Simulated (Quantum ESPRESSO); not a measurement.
Wanted: the native input for a Quantum ESPRESSO 7.5 run.

```yaml
Task: Berry-phase polarisation
Functional: AM05
Potentials_or_basis: SG15 PBE 1.2
Cutoff: 1197 eV
Density_cutoff: 4789 eV
k_mesh: 4 × 4 × 6
Occupations: fermi-dirac, width 0.05 eV
Spin: no spin polarisation
Mixing_beta: 0.5
Most_SCF_iterations: 120
SCF_threshold: 4e-10 Ry
k_points_per_string: 8 × 8 × 12
```

Crystal: GaN.

```
CELL_PARAMETERS angstrom
5.23038 0.00000 0.00000
-2.61519 4.52964 0.00000
0.00000 0.00000 3.39010
ATOMIC_POSITIONS crystal
Ga 0.99982 0.00341 0.49910
N 0.00118 0.00572 0.99208
```

The cell was built by a generator and needn't be a form met in nature.

The cell isn't the ideal one: atoms moved at random, drawn with an rms of 0.02 Å.

One way to write it, as run:

pw.in

```
&CONTROL
  calculation = 'scf'
  prefix = 'pwscf'
  outdir = './tmp'
  pseudo_dir = './pseudo'
  tprnfor = .true.
  tstress = .true.
  disk_io = 'low'
/
&SYSTEM
  ibrav = 0
  celldm(1) = 8
  nat = 2
  ntyp = 2
  ecutwfc = 88
  nbnd = 15
  input_dft = 'XC-000I-000I-120L-135L-000I-000I'
  occupations = 'smearing'
  smearing = 'fd'
  degauss = 0.00367493
/
&ELECTRONS
  conv_thr = 4d-10
  electron_maxstep = 120
  mixing_beta = 0.5
/
ATOMIC_SPECIES
Ga    69.7230 Ga_ONCV_PBE-1.2.upf
N     14.0070 N_ONCV_PBE-1.2.upf
CELL_PARAMETERS alat
  1.2354982159650   0.0000000000000   0.0000000000000
 -0.6177491079825   1.0699723803937   0.0000000000000
  0.0000000000000   0.0000000000000   0.8007950668867
ATOMIC_POSITIONS crystal
Ga    -0.0001780000    0.0034090000    0.4991030000
N      0.0011760000    0.0057170000   -0.0079190000
K_POINTS automatic
4 4 6 0 0 0
```

scf2.in

```
&CONTROL
  calculation = 'scf'
  prefix = 'pwscf'
  outdir = './tmp'
  pseudo_dir = './pseudo'
  tprnfor = .true.
  tstress = .true.
  disk_io = 'low'
/
&SYSTEM
  ibrav = 0
  celldm(1) = 8
  nat = 2
  ntyp = 2
  ecutwfc = 88
  nbnd = 15
  input_dft = 'XC-000I-000I-120L-135L-000I-000I'
  occupations = 'fixed'
/
&ELECTRONS
  conv_thr = 1d-11
  electron_maxstep = 120
  mixing_beta = 0.5
  startingpot = 'file'
  startingwfc = 'file'
/
ATOMIC_SPECIES
Ga    69.7230 Ga_ONCV_PBE-1.2.upf
N     14.0070 N_ONCV_PBE-1.2.upf
CELL_PARAMETERS alat
  1.2354982159650   0.0000000000000   0.0000000000000
 -0.6177491079825   1.0699723803937   0.0000000000000
  0.0000000000000   0.0000000000000   0.8007950668867
ATOMIC_POSITIONS crystal
Ga    -0.0001780000    0.0034090000    0.4991030000
N      0.0011760000    0.0057170000   -0.0079190000
K_POINTS automatic
4 4 6 0 0 0
```

berry1.in

```
&CONTROL
  calculation = 'nscf'
  prefix = 'pwscf'
  outdir = './tmp'
  pseudo_dir = './pseudo'
  disk_io = 'low'
  lberry = .true.
  gdir = 1
  nppstr = 8
/
&SYSTEM
  ibrav = 0
  celldm(1) = 8
  nat = 2
  ntyp = 2
  ecutwfc = 88
  input_dft = 'XC-000I-000I-120L-135L-000I-000I'
  occupations = 'fixed'
  nosym = .true.
/
&ELECTRONS
  conv_thr = 1d-09
  electron_maxstep = 120
  mixing_beta = 0.5
  diago_david_ndim = 4
  startingwfc = 'random'
/
ATOMIC_SPECIES
Ga    69.7230 Ga_ONCV_PBE-1.2.upf
N     14.0070 N_ONCV_PBE-1.2.upf
CELL_PARAMETERS alat
  1.2354982159650   0.0000000000000   0.0000000000000
 -0.6177491079825   1.0699723803937   0.0000000000000
  0.0000000000000   0.0000000000000   0.8007950668867
ATOMIC_POSITIONS crystal
Ga    -0.0001780000    0.0034090000    0.4991030000
N      0.0011760000    0.0057170000   -0.0079190000
K_POINTS automatic
8 4 6 0 0 0
```

berry2.in

```
&CONTROL
  calculation = 'nscf'
  prefix = 'pwscf'
  outdir = './tmp'
  pseudo_dir = './pseudo'
  disk_io = 'low'
  lberry = .true.
  gdir = 2
  nppstr = 8
/
&SYSTEM
  ibrav = 0
  celldm(1) = 8
  nat = 2
  ntyp = 2
  ecutwfc = 88
  input_dft = 'XC-000I-000I-120L-135L-000I-000I'
  occupations = 'fixed'
  nosym = .true.
/
&ELECTRONS
  conv_thr = 1d-09
  electron_maxstep = 120
  mixing_beta = 0.5
  diago_david_ndim = 4
  startingwfc = 'random'
/
ATOMIC_SPECIES
Ga    69.7230 Ga_ONCV_PBE-1.2.upf
N     14.0070 N_ONCV_PBE-1.2.upf
CELL_PARAMETERS alat
  1.2354982159650   0.0000000000000   0.0000000000000
 -0.6177491079825   1.0699723803937   0.0000000000000
  0.0000000000000   0.0000000000000   0.8007950668867
ATOMIC_POSITIONS crystal
Ga    -0.0001780000    0.0034090000    0.4991030000
N      0.0011760000    0.0057170000   -0.0079190000
K_POINTS automatic
4 8 6 0 0 0
```

berry3.in

```
&CONTROL
  calculation = 'nscf'
  prefix = 'pwscf'
  outdir = './tmp'
  pseudo_dir = './pseudo'
  disk_io = 'low'
  lberry = .true.
  gdir = 3
  nppstr = 12
/
&SYSTEM
  ibrav = 0
  celldm(1) = 8
  nat = 2
  ntyp = 2
  ecutwfc = 88
  input_dft = 'XC-000I-000I-120L-135L-000I-000I'
  occupations = 'fixed'
  nosym = .true.
/
&ELECTRONS
  conv_thr = 1d-09
  electron_maxstep = 120
  mixing_beta = 0.5
  diago_david_ndim = 4
  startingwfc = 'random'
/
ATOMIC_SPECIES
Ga    69.7230 Ga_ONCV_PBE-1.2.upf
N     14.0070 N_ONCV_PBE-1.2.upf
CELL_PARAMETERS alat
  1.2354982159650   0.0000000000000   0.0000000000000
 -0.6177491079825   1.0699723803937   0.0000000000000
  0.0000000000000   0.0000000000000   0.8007950668867
ATOMIC_POSITIONS crystal
Ga    -0.0001780000    0.0034090000    0.4991030000
N      0.0011760000    0.0057170000   -0.0079190000
K_POINTS automatic
4 4 12 0 0 0
```

Potentials or basis: SG15 PBE 1.2.

Run with:

```sh
$ OMP_NUM_THREADS=1 pw.x -in pw.in > pw.out
$ OMP_NUM_THREADS=1 pw.x -in scf2.in > scf2.out
$ OMP_NUM_THREADS=1 pw.x -in berry1.in > berry1.out
$ OMP_NUM_THREADS=1 pw.x -in berry2.in > berry2.out
$ OMP_NUM_THREADS=1 pw.x -in berry3.in > berry3.out
```

Results of the run:

```
Pressure               : -0.5 GPa
Largest force          : 1.401 eV/Å
Band gap on the k mesh : 1.25 eV, indirect (least direct gap 2.96 eV)
```

Caveat: the potentials were made for another functional, which shifts forces and pressure.

Wall time 7 min on 1 thread of Intel(R) Xeon(R) Platinum 8259CL CPU @ 2.50GHz (Skylake/Cascade Lake) (shared host), peak memory 0.18 GiB.
